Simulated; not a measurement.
A plane-wave DFT run (scalar-relativistic PAW potentials unless the input names others): input and command.

```yaml
crystal:
  lattice:
    - [5.7119907225, 0.0, 0.0]
    - [0.0, 5.7119907225, 0.0]
    - [0.0, 0.0, 5.7119907225]
  atoms:
    - { symbol: Cs, position: [0.0, 0.0, 0.0] }
    - { symbol: Cs, position: [0.5, 0.5, 0.5] }
    - { symbol: Cu, position: [0.0, 0.5, 0.25] }
    - { symbol: Cu, position: [0.0, 0.5, 0.75] }
    - { symbol: Cu, position: [0.25, 0.0, 0.5] }
    - { symbol: Cu, position: [0.75, 0.0, 0.5] }
    - { symbol: Cu, position: [0.5, 0.75, 0.0] }
    - { symbol: Cu, position: [0.5, 0.25, 0.0] }
basis:
  ecutwfc: 420
kpoints:
  mp_grid: { grid: [5, 5, 5] }
hamiltonian:
  xc: pbe
scf:
  occupations: { method: gaussian, width: 0.1 }
output:
  forces: true
  eigenvalues: true
  stress: true
```

```bash
dft run input.yaml --threads 1 --pin off --max-ram 2560MiB --backend cpu --events-out ev --progress --plain --runs-dir out
```

Abridged log:
```
Basis set: ecut = 420 eV, 3743 PW (Γ), exchange–correlation on 80×80×80 points (8 copies of the dense FFT grid, shifted against one another)
Bands: 80, of which v1, the nominal top of the filled ones, is band 66 counted from 1 (65 counted from 0)
Symmetry: 48 space group operations
k-points: 10 of 125
SCF iter   1: F=—  HF=-51084.242622 eV  |F-HF|=—  |Δ(HF+E_count)|=         —  Δρ=1.99e-3  dr2=1.22e-2  ethr=1.77e-3  ⟨swp⟩=5.9  Hψ=2981  notcnv=0  defer=20
SCF iter   2: F=—  HF=-51084.243299 eV  |F-HF|=—  |Δ(HF+E_count)|=   6.77e-4  Δρ=1.45e-3  dr2=6.41e-3  ethr=9.24e-6  ⟨swp⟩=2.0  Hψ=1149  notcnv=0  defer=25
SCF iter   3: F=—  HF=-51084.242513 eV  |F-HF|=—  |Δ(HF+E_count)|=   7.86e-4  Δρ=5.14e-4  dr2=8.71e-4  ethr=4.86e-6  ⟨swp⟩=2.0  Hψ=1079  notcnv=0  defer=2
automatic band count: iteration 3 solves 76 bands in place of 80: the levels show a gap, and the empty bands left out lie too high to hold charge; the band table lists the bands solved (type scf.n_extra_bands for more)
SCF iter   4: F=—  HF=-51084.242349 eV  |F-HF|=—  |Δ(HF+E_count)|=   1.65e-4  Δρ=2.31e-4  dr2=1.38e-4  ethr=6.59e-7  ⟨swp⟩=2.1  Hψ=1087  notcnv=0  defer=2
SCF iter   5: F=—  HF=-51084.242376 eV  |F-HF|=—  |Δ(HF+E_count)|=   2.79e-5  Δρ=3.27e-4  dr2=1.43e-4  ethr=1.04e-7  ⟨swp⟩=2.0  Hψ=1106  notcnv=0  defer=2
SCF iter   6: F=—  HF=-51084.242356 eV  |F-HF|=—  |Δ(HF+E_count)|=   2.04e-5  Δρ=3.14e-5  dr2=2.34e-6  ethr=1.04e-7  ⟨swp⟩=2.0  Hψ=1040  notcnv=0  defer=2
SCF iter   7: F=—  HF=-51084.242413 eV  |F-HF|=—  |Δ(HF+E_count)|=   5.69e-5  Δρ=1.34e-5  dr2=2.66e-7  ethr=1.77e-9  ⟨swp⟩=2.0  Hψ=1153  notcnv=0  defer=2
SCF iter   8: F=-51084.242413 eV  HF=-51084.242413 eV  |F-HF|=2.15e-8  |Δ(HF+E_count)|=  9.39e-10  Δρ=3.49e-6  dr2=1.94e-8  ethr=7.58e-11  ⟨swp⟩=6.6  Hψ=2498  notcnv=0
SCF 1 converged in 8 iterations: F = -51084.242413 eV  dr2 = 1.94e-8
SCF converged after 8 iterations
Free energy (F): -51084.242413 eV
Harris-Foulkes:  -51084.242413 eV  (|F-HF|=2.15e-8)
Internal energy: -51084.228926 eV  (E = F + TS)
E sigma→0 (E₀):  -51084.235670 eV
Entropy (-TS):   -0.013486 eV (-1.686 meV/atom)
Fermi energy:    8.867058 eV
--- Forces (eV/Å), atoms counted from 1 ---
  atom   1  Cs     0.00000000     0.00000000     0.00000000
  atom   2  Cs     0.00000000     0.00000000     0.00000000
  atom   3  Cu     0.00000000     0.00000000     0.00000000
  atom   4  Cu     0.00000000     0.00000000     0.00000000
  atom   5  Cu     0.00000000     0.00000000     0.00000000
  atom   6  Cu     0.00000000     0.00000000     0.00000000
  atom   7  Cu     0.00000000     0.00000000     0.00000000
  atom   8  Cu     0.00000000     0.00000000     0.00000000
--- Stress (GPa, compression-positive) ---
       -0.070373       0.000000       0.000000
        0.000000      -0.070373       0.000000
        0.000000       0.000000      -0.070373
  P = ⅓ Tr σ = -0.0704 GPa (-0.704 kbar)
```

Apart from outputs, empty bands and the relaxation, which only the reference makes, the input differs from a reference run on usual settings in kpoints.mp_grid.grid: [8, 8, 8] → [5, 5, 5]. The reference, at the same geometry, ended its own course with pressure -0.01 GPa, largest force 0.000 eV/Å, no gap on the mesh. This run converged in 8 SCF iterations with an energy at zero smearing 1.48 meV/atom above the reference's, pressure -0.07 GPa, largest force 0.000 eV/Å, no gap on the mesh. Its k mesh is looser than usual, and the result moved.

The run took 2.9 s on 1 thread of AMD EPYC 9R45 96-Core Processor (Zen 5) (shared host), peak memory 0.5 GiB.